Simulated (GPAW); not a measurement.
# H-SnSn-H chair monolayer in an electric field

Wanted: the out-of-plane polarisability of H-SnSn-H chair monolayer.

Main program and level: GPAW 26.7.0; GPAW, PAW setups; layer in a repeated cell with vacuum, relaxation of atoms and in-plane cell, in the first sound run; inputs show where later runs differ.

## 1. The structure

The cell holds 4 atoms: 2 H and 2 Sn. Its edges and angles: a = 4.587 Å, b = 4.587 Å, c = 18.327 Å, α = 90.0°, β = 90.0°, γ = 120.0°. Vacuum lies along c.

## 2. Relaxation

Forces are removed first; all later runs use this geometry.

Contents of run.py:

```python
import json
import numpy as np
from ase import Atoms
from ase.filters import FrechetCellFilter
from ase.optimize import BFGS
from gpaw import GPAW, PW

slab = Atoms(
    ['H', 'Sn', 'Sn', 'H'],
    positions=[
        [2.29350, 1.32415, 7.00000],
        [2.29350, 1.32415, 8.70000],
        [-0.00000, 2.64831, 9.62667],
        [-0.00000, 2.64831, 11.32667]],
    cell=[[4.587, 0.0, 0.0], [-2.2935, 3.97246, 0.0], [0.0, 0.0, 18.3267]],
    pbc=[True, True, True])

slab.calc = GPAW(mode=PW(600), xc='PBE', kpts={'size': (9, 9, 1), 'gamma': True},
                 occupations={'name': 'fermi-dirac', 'width': 0.05}, nbands='200%',
                 convergence={'density': 1e-05}, maxiter=200,
                 symmetry={'tolerance': 1e-3}, txt='slab.txt')
result = {}
# The in-plane cell is free; stress needs a cell that repeats along all three vectors
path = []
opt = BFGS(FrechetCellFilter(slab, mask=[1, 1, 0, 0, 0, 1]), maxstep=0.2)
opt.attach(lambda: path.append((slab.get_potential_energy(), slab.positions.tolist(), slab.get_forces().tolist())))
result['relaxed'] = bool(opt.run(fmax=0.02, steps=45))
result['path'] = path
result['cell'] = slab.cell.tolist()
print('in-plane lattice', slab.cell.cellpar().round(4)[[0, 1, 5]])
energy = slab.get_potential_energy()
fermi = slab.calc.get_fermi_level()
v = slab.calc.get_electrostatic_potential().mean((0, 1)) - fermi
n = slab.calc.get_pseudo_density().mean((0, 1))
L = slab.cell[2, 2]
z = np.arange(len(v)) * L / len(v)
low, high = slab.positions[:, 2].min(), slab.positions[:, 2].max()
below, above = np.interp([low - 4.8, high + 4.8], z, v)
slopes = [np.interp(x, z, np.gradient(v, z)) for x in (low - 4.8, high + 4.8)]
eps = np.array([[slab.calc.get_eigenvalues(k, s) for k in range(len(slab.calc.get_ibz_k_points()))]
                for s in range(slab.calc.get_number_of_spins())]) - fermi
top, bottom = eps[eps < 0].max(), eps[eps > 0].min()
dipole = slab.get_dipole_moment()[2]
print(f'energy {energy:.4f} eV, Fermi level {fermi:.4f} eV, dipole {dipole:.5f} e A')
print(f'potential 4.8 A off the faces, from the Fermi level: lower {below:.4f} eV, upper {above:.4f} eV')
print(f'slope of the potential there: lower {slopes[0]:.5f}, upper {slopes[1]:.5f} eV/A')
print(f'nearest levels on the mesh: {top:.4f} and {bottom:.4f} eV')
print('magnetic moment', round(slab.get_magnetic_moment(), 3))
result.update(energy=energy, fermi=fermi, dipole=dipole, below=below, above=above, slopes=slopes, edges=[top, bottom],
              z=z.tolist(), v=v.tolist(), n=n.tolist(), positions=slab.positions.tolist(),
              forces=slab.get_forces(apply_constraint=False).tolist(), moments=slab.get_magnetic_moments().tolist())
json.dump(result, open('result.json', 'w'))
```

On the command line:

```console
> OMP_NUM_THREADS=1 OPENBLAS_NUM_THREADS=1 python run.py
```

Output:

```text
Step          Energy          fmax
BFGS:    0      -14.038891        0.565568
BFGS:    1      -14.051067        0.332357
BFGS:    2      -14.061481        0.246799
BFGS:    3      -14.064089        0.232431
BFGS:    4      -14.072442        0.212223
BFGS:    5      -14.078616        0.217140
BFGS:    6      -14.082167        0.140739
BFGS:    7      -14.083038        0.074537
BFGS:    8      -14.083396        0.080213
BFGS:    9      -14.084043        0.102118
BFGS:   10      -14.084762        0.086294
BFGS:   11      -14.085237        0.036323
BFGS:   12      -14.085363        0.007481
in-plane lattice [  4.7032   4.7032 120.    ]
energy -14.0853 eV, Fermi level -2.8060 eV, dipole -0.00023 e A
potential 4.8 A off the faces, from the Fermi level: lower 4.7427 eV, upper 4.7433 eV
slope of the potential there: lower -0.00018, upper -0.00006 eV/A
nearest levels on the mesh: -0.2586 and 0.2211 eV
magnetic moment 0.0
```

It took 13 min on 1 thread of Arm Neoverse V1, shared host; peak memory 0.51 GiB.

Numbers from this step:

```yaml
dipole_along_the_normal: -2.31e-4 e·Å
levels_nearest_the_fermi_level_on_the_mesh: -0.2586, 0.2211 eV from the Fermi level
```

Electrostatic potential energy of an electron (without an applied field's), less the Fermi level, planar mean against z:

z (Å), electrostatic potential energy of an electron (without an applied field's), less the Fermi level, planar mean (eV) and a bar from the least value:
```
        0        4.7 ##############################
        1        4.7 ##############################
        2        4.7 ##############################
        3        4.7 ##############################
        4        4.7 ##############################
        5        4.7 ##############################
        6        4.6 ##############################
        7        3.1 ###########################
        8       -0.3 #####################
        9      -11.9 
       10       -5.0 ############
       11        3.2 ###########################
       12        4.5 #############################
       13        4.7 ##############################
       14        4.7 ##############################
       15        4.7 ##############################
       16        4.7 ##############################
       17        4.7 ##############################
       18        4.7 ##############################
```

Table of pseudo valence density, planar mean by z:

z (Å), pseudo valence density, planar mean (e/Å³) and a bar:
```
      4.5      0.000 
      5.0      0.000 
      5.5      0.001 
      6.0      0.006 
      6.5      0.023 #
      7.0      0.069 ##
      7.5      0.074 ###
      8.0      0.143 #####
      8.5      0.597 #####################
      9.0      0.763 ###########################
      9.5      0.838 ##############################
     10.0      0.368 #############
     10.5      0.101 ####
     11.0      0.073 ###
     11.5      0.052 ##
     12.0      0.014 #
     12.5      0.003 
     13.0      0.001 
     13.5      0.000 
     14.0      0.000
```

The relaxation lowered the energy of the cell by 0.0464 eV (energies extrapolated to zero smearing; the optimiser's log prints free energies). The largest force left on a free atom is 0.0075 eV/Å.

## 3. The slab's potential

With the geometry fixed, the planar mean of the potential gives the vacuum level on each side.

This step: GPAW, PAW setups; slab in vacuum (GPAW 26.7.0).

run.py: that of step 2 with these lines changed.

```diff
@@ -3,4 +3,2 @@
 from ase import Atoms
-from ase.filters import FrechetCellFilter
-from ase.optimize import BFGS
 from gpaw import GPAW, PW
@@ -10,22 +8,15 @@
     positions=[
-        [2.29350, 1.32415, 7.00000],
-        [2.29350, 1.32415, 8.70000],
-        [-0.00000, 2.64831, 9.62667],
-        [-0.00000, 2.64831, 11.32667]],
-    cell=[[4.587, 0.0, 0.0], [-2.2935, 3.97246, 0.0], [0.0, 0.0, 18.3267]],
-    pbc=[True, True, True])
+        [2.35161, 1.35770, 7.00000],
+        [2.35161, 1.35770, 8.73484],
+        [0.00000, 2.71541, 9.55810],
+        [0.00000, 2.71541, 11.29294]],
+    cell=[[4.70321, -0.0, 0.0], [-2.35161, 4.0731, 0.0], [0.0, 0.0, 18.2929]],
+    pbc=[True, True, False])
 
-slab.calc = GPAW(mode=PW(600), xc='PBE', kpts={'size': (9, 9, 1), 'gamma': True},
+slab.calc = GPAW(mode=PW(500), xc='PBE', kpts={'size': (9, 9, 1), 'gamma': True},
                  occupations={'name': 'fermi-dirac', 'width': 0.05}, nbands='200%',
                  convergence={'density': 1e-05}, maxiter=200,
+                 poissonsolver={'dipolelayer': 'xy'},
                  symmetry={'tolerance': 1e-3}, txt='slab.txt')
 result = {}
-# The in-plane cell is free; stress needs a cell that repeats along all three vectors
-path = []
-opt = BFGS(FrechetCellFilter(slab, mask=[1, 1, 0, 0, 0, 1]), maxstep=0.2)
-opt.attach(lambda: path.append((slab.get_potential_energy(), slab.positions.tolist(), slab.get_forces().tolist())))
-result['relaxed'] = bool(opt.run(fmax=0.02, steps=45))
-result['path'] = path
-result['cell'] = slab.cell.tolist()
-print('in-plane lattice', slab.cell.cellpar().round(4)[[0, 1, 5]])
 energy = slab.get_potential_energy()
```

Output:

```text
energy -14.0543 eV, Fermi level -2.8021 eV, dipole 0.00025 e A
potential 4.8 A off the faces, from the Fermi level: lower 4.7441 eV, upper 4.7412 eV
slope of the potential there: lower -0.00003, upper 0.00003 eV/A
nearest levels on the mesh: -0.2581 and 0.2206 eV
magnetic moment 0.0
```

Run time: 51 s. Hardware: 1 thread; peak memory 0.29 GiB.

Numbers from this step:

- dipole along the normal: 2.50e-4 e·Å
- levels nearest the Fermi level on the mesh: -0.2581, 0.2206 eV from the Fermi level
- upper work function: 4.741 eV
- lower work function: 4.744 eV
- upper ionisation energy: 4.999 eV

Table of electrostatic potential energy of an electron (without an applied field's), less the Fermi level, planar mean by z:

| z (Å) | electrostatic potential energy of an electron (without an applied field's), less the Fermi level, planar mean (eV) |
| --- | --- |
| 0.0 | 4.74 |
| 0.5 | 4.74 |
| 1.0 | 4.74 |
| 1.5 | 4.74 |
| 2.0 | 4.74 |
| 2.5 | 4.74 |
| 3.0 | 4.74 |
| 3.5 | 4.74 |
| 4.0 | 4.74 |
| 4.5 | 4.74 |
| 5.0 | 4.74 |
| 5.5 | 4.72 |
| 6.0 | 4.63 |
| 6.5 | 4.24 |
| 7.0 | 3.06 |
| 7.5 | 2.87 |
| 8.0 | -0.452 |
| 8.5 | -8.21 |
| 9.0 | -11.9 |
| 9.5 | -11.4 |
| 10.0 | -4.67 |
| 10.5 | 1.43 |
| 11.0 | 3.17 |
| 11.5 | 3.57 |
| 12.0 | 4.47 |
| 12.5 | 4.68 |
| 13.0 | 4.73 |
| 13.5 | 4.74 |
| 14.0 | 4.74 |
| 14.5 | 4.74 |
| 15.0 | 4.74 |
| 15.5 | 4.74 |
| 16.0 | 4.74 |
| 16.5 | 4.74 |
| 17.0 | 4.74 |
| 17.5 | 4.74 |
| 18.0 | 4.74 |

Table of pseudo valence density, planar mean by z:

| z (Å) | pseudo valence density, planar mean (e/Å³) |
| --- | --- |
| 4.5 | 6.5e-5 |
| 5.0 | 2.9e-4 |
| 5.5 | 0.00128 |
| 6.0 | 0.00582 |
| 6.5 | 0.0241 |
| 7.0 | 0.0686 |
| 7.5 | 0.0753 |
| 8.0 | 0.147 |
| 8.5 | 0.618 |
| 9.0 | 0.759 |
| 9.5 | 0.853 |
| 10.0 | 0.354 |
| 10.5 | 0.0985 |
| 11.0 | 0.0731 |
| 11.5 | 0.0502 |
| 12.0 | 0.0133 |
| 12.5 | 0.00315 |
| 13.0 | 6.9e-4 |
| 13.5 | 1.5e-4 |
| 14.0 | 3.5e-5 |

The layer is gapped, so the Fermi level lies somewhere inside the gap, set by smearing and numerics, and these work functions are no property of the material; the band edges below the vacuum level are. The potential is flat to 3.2e-5 eV/Å where it is read, so the vacuum is wide enough.

## 4. In a field

A uniform field along the normal polarises the slab; the atoms stay fixed, so this is the electronic response alone.

run.py: that of step 3 with these lines changed.

```diff
@@ -4,2 +4,3 @@
 from gpaw import GPAW, PW
+from gpaw.external import ConstantElectricField
 
@@ -19,2 +20,3 @@
                  poissonsolver={'dipolelayer': 'xy'},
+                 external=ConstantElectricField(-0.2, [0, 0, 1]),
                  symmetry={'tolerance': 1e-3}, txt='slab.txt')
```

Output:

```text
energy -14.0628 eV, Fermi level -2.8046 eV, dipole -0.08531 e A
potential 4.8 A off the faces, from the Fermi level: lower 4.3431 eV, upper 5.1489 eV
slope of the potential there: lower -0.00004, upper 0.00004 eV/A
nearest levels on the mesh: -0.2579 and 0.2204 eV
magnetic moment 0.0
```

It took 2.9 min on 1 thread; peak memory 0.49 GiB.

Numbers from this step:

- dipole along the normal: -0.08531 e·Å
- levels nearest the Fermi level on the mesh: -0.2579, 0.2204 eV from the Fermi level
- potential below the slab, the applied field's own ramp left out: 4.343 eV from the Fermi level
- potential above the slab, the applied field's own ramp left out: 5.149 eV from the Fermi level

Table of electrostatic potential energy of an electron (without an applied field's), less the Fermi level, planar mean by z:

| z (Å) | electrostatic potential energy of an electron (without an applied field's), less the Fermi level, planar mean (eV) |
| --- | --- |
| 0.0 | 4.75 |
| 0.5 | 4.34 |
| 1.0 | 4.34 |
| 1.5 | 4.34 |
| 2.0 | 4.34 |
| 2.5 | 4.34 |
| 3.0 | 4.34 |
| 3.5 | 4.34 |
| 4.0 | 4.34 |
| 4.5 | 4.34 |
| 5.0 | 4.34 |
| 5.5 | 4.32 |
| 6.0 | 4.24 |
| 6.5 | 3.86 |
| 7.0 | 2.73 |
| 7.5 | 2.59 |
| 8.0 | -0.659 |
| 8.5 | -8.34 |
| 9.0 | -11.9 |
| 9.5 | -11.4 |
| 10.0 | -4.51 |
| 10.5 | 1.66 |
| 11.0 | 3.47 |
| 11.5 | 3.92 |
| 12.0 | 4.86 |
| 12.5 | 5.08 |
| 13.0 | 5.13 |
| 13.5 | 5.14 |
| 14.0 | 5.15 |
| 14.5 | 5.15 |
| 15.0 | 5.15 |
| 15.5 | 5.15 |
| 16.0 | 5.15 |
| 16.5 | 5.15 |
| 17.0 | 5.15 |
| 17.5 | 5.15 |
| 18.0 | 5.06 |

Force by atom:

| atom | x (eV/Å) | y (eV/Å) | z (eV/Å) | size |
| --- | --- | --- | --- | --- |
| H1 | 0.0000 | 0.0000 | 0.0292 | 0.0292 |
| Sn2 | -0.0001 | 0.0001 | -0.0320 | 0.0320 |
| Sn3 | 0.0001 | -0.0001 | -0.0480 | 0.0480 |
| H4 | 0.0000 | 0.0000 | 0.0510 | 0.0510 |

The dipole is now -0.0853 e Å, against 2.5e-4 in the run without a field.

## 5. Field on

run.py: that of step 4 with these lines changed.

```diff
@@ -20,3 +20,3 @@
                  poissonsolver={'dipolelayer': 'xy'},
-                 external=ConstantElectricField(-0.2, [0, 0, 1]),
+                 external=ConstantElectricField(-0.1, [0, 0, 1]),
                  symmetry={'tolerance': 1e-3}, txt='slab.txt')
```

Output:

```text
energy -14.0564 eV, Fermi level -2.8028 eV, dipole -0.04265 e A
potential 4.8 A off the faces, from the Fermi level: lower 4.5422 eV, upper 4.9450 eV
slope of the potential there: lower -0.00004, upper 0.00004 eV/A
nearest levels on the mesh: -0.2580 and 0.2206 eV
magnetic moment 0.0
```

Wall time 2.7 min (1 thread); peak memory 0.49 GiB.

Numbers from this step:

- dipole along the normal: -0.04265 e·Å
- levels nearest the Fermi level on the mesh: -0.2580, 0.2206 eV from the Fermi level
- potential below the slab, the applied field's own ramp left out: 4.542 eV from the Fermi level
- potential above the slab, the applied field's own ramp left out: 4.945 eV from the Fermi level

Electrostatic potential energy of an electron (without an applied field's), less the Fermi level, planar mean against z:

z (Å), electrostatic potential energy of an electron (without an applied field's), less the Fermi level, planar mean (eV) and a bar from the least value:
```
      0.0        4.7 ##############################
      0.5        4.5 #############################
      1.0        4.5 #############################
      1.5        4.5 #############################
      2.0        4.5 #############################
      2.5        4.5 #############################
      3.0        4.5 #############################
      3.5        4.5 #############################
      4.0        4.5 #############################
      4.5        4.5 #############################
      5.0        4.5 #############################
      5.5        4.5 #############################
      6.0        4.4 #############################
      6.5        4.0 ############################
      7.0        2.9 ##########################
      7.5        2.7 ##########################
      8.0       -0.6 ####################
      8.5       -8.3 ######
      9.0      -11.9 
      9.5      -11.4 #
     10.0       -4.6 #############
     10.5        1.5 ########################
     11.0        3.3 ###########################
     11.5        3.7 ############################
     12.0        4.7 #############################
     12.5        4.9 ##############################
     13.0        4.9 ##############################
     13.5        4.9 ##############################
     14.0        4.9 ##############################
     14.5        4.9 ##############################
     15.0        4.9 ##############################
     15.5        4.9 ##############################
     16.0        4.9 ##############################
     16.5        4.9 ##############################
     17.0        4.9 ##############################
     17.5        4.9 ##############################
     18.0        4.9 ##############################
```

The dipole is now -0.0426 e Å, against 2.5e-4 in the run without a field.

## 6. Field on

run.py: that of step 5 with these lines changed.

```diff
@@ -20,3 +20,3 @@
                  poissonsolver={'dipolelayer': 'xy'},
-                 external=ConstantElectricField(-0.1, [0, 0, 1]),
+                 external=ConstantElectricField(-0.05, [0, 0, 1]),
                  symmetry={'tolerance': 1e-3}, txt='slab.txt')
```

Output:

```text
energy -14.0548 eV, Fermi level -2.8023 eV, dipole -0.02132 e A
potential 4.8 A off the faces, from the Fermi level: lower 4.6423 eV, upper 4.8437 eV
slope of the potential there: lower -0.00004, upper 0.00004 eV/A
nearest levels on the mesh: -0.2581 and 0.2206 eV
magnetic moment 0.0
```

Run time: 2.8 min. Hardware: 1 thread; peak memory 0.49 GiB.

## 7. In a field

run.py: that of step 6 with these lines changed.

```diff
@@ -20,3 +20,3 @@
                  poissonsolver={'dipolelayer': 'xy'},
-                 external=ConstantElectricField(-0.05, [0, 0, 1]),
+                 external=ConstantElectricField(0.05, [0, 0, 1]),
                  symmetry={'tolerance': 1e-3}, txt='slab.txt')
```

Output:

```text
energy -14.0548 eV, Fermi level -2.8023 eV, dipole 0.02132 e A
potential 4.8 A off the faces, from the Fermi level: lower 4.8437 eV, upper 4.6423 eV
slope of the potential there: lower -0.00004, upper 0.00004 eV/A
nearest levels on the mesh: -0.2581 and 0.2206 eV
magnetic moment 0.0
```

Elapsed: 2.7 min, on 1 thread; peak memory 0.49 GiB.

Table of electrostatic potential energy of an electron (without an applied field's), less the Fermi level, planar mean by z:

| z (Å) | electrostatic potential energy of an electron (without an applied field's), less the Fermi level, planar mean (eV) |
| --- | --- |
| 0.0 | 4.74 |
| 0.5 | 4.84 |
| 1.0 | 4.84 |
| 1.5 | 4.84 |
| 2.0 | 4.84 |
| 2.5 | 4.84 |
| 3.0 | 4.84 |
| 3.5 | 4.84 |
| 4.0 | 4.84 |
| 4.5 | 4.84 |
| 5.0 | 4.84 |
| 5.5 | 4.82 |
| 6.0 | 4.73 |
| 6.5 | 4.33 |
| 7.0 | 3.15 |
| 7.5 | 2.94 |
| 8.0 | -0.402 |
| 8.5 | -8.18 |
| 9.0 | -11.9 |
| 9.5 | -11.5 |
| 10.0 | -4.71 |
| 10.5 | 1.37 |
| 11.0 | 3.09 |
| 11.5 | 3.48 |
| 12.0 | 4.37 |
| 12.5 | 4.58 |
| 13.0 | 4.63 |
| 13.5 | 4.64 |
| 14.0 | 4.64 |
| 14.5 | 4.64 |
| 15.0 | 4.64 |
| 15.5 | 4.64 |
| 16.0 | 4.64 |
| 16.5 | 4.64 |
| 17.0 | 4.64 |
| 17.5 | 4.64 |
| 18.0 | 4.66 |

## 8. In a field

run.py: that of step 7 with these lines changed.

```diff
@@ -20,3 +20,3 @@
                  poissonsolver={'dipolelayer': 'xy'},
-                 external=ConstantElectricField(0.05, [0, 0, 1]),
+                 external=ConstantElectricField(0.1, [0, 0, 1]),
                  symmetry={'tolerance': 1e-3}, txt='slab.txt')
```

Output:

```text
energy -14.0564 eV, Fermi level -2.8028 eV, dipole 0.04265 e A
potential 4.8 A off the faces, from the Fermi level: lower 4.9450 eV, upper 4.5421 eV
slope of the potential there: lower -0.00004, upper 0.00004 eV/A
nearest levels on the mesh: -0.2580 and 0.2206 eV
magnetic moment 0.0
```

The job ended after 2.7 min (1 thread; peak memory 0.49 GiB).

The dipole is now 0.0426 e Å, against 2.5e-4 in the run without a field.

## 9. In a field

run.py: that of step 8 with these lines changed.

```diff
@@ -20,3 +20,3 @@
                  poissonsolver={'dipolelayer': 'xy'},
-                 external=ConstantElectricField(0.1, [0, 0, 1]),
+                 external=ConstantElectricField(0.2, [0, 0, 1]),
                  symmetry={'tolerance': 1e-3}, txt='slab.txt')
```

Output:

```text
energy -14.0628 eV, Fermi level -2.8046 eV, dipole 0.08531 e A
potential 4.8 A off the faces, from the Fermi level: lower 5.1489 eV, upper 4.3431 eV
slope of the potential there: lower -0.00004, upper 0.00004 eV/A
nearest levels on the mesh: -0.2579 and 0.2204 eV
magnetic moment 0.0
```

The job ended after 2.9 min (1 thread; peak memory 0.49 GiB).

(Part 1 of 2 ends here.)

[Logs are printed without paths, hosts, clocks, repeated set-up lines and the standing remarks that a program may print on its own settings, such as how far it seeks lower states.]

[Hosts, paths, dates, database ids (printed as entryN), source tags and the programs' standing remarks are cut or masked in the printed files.]
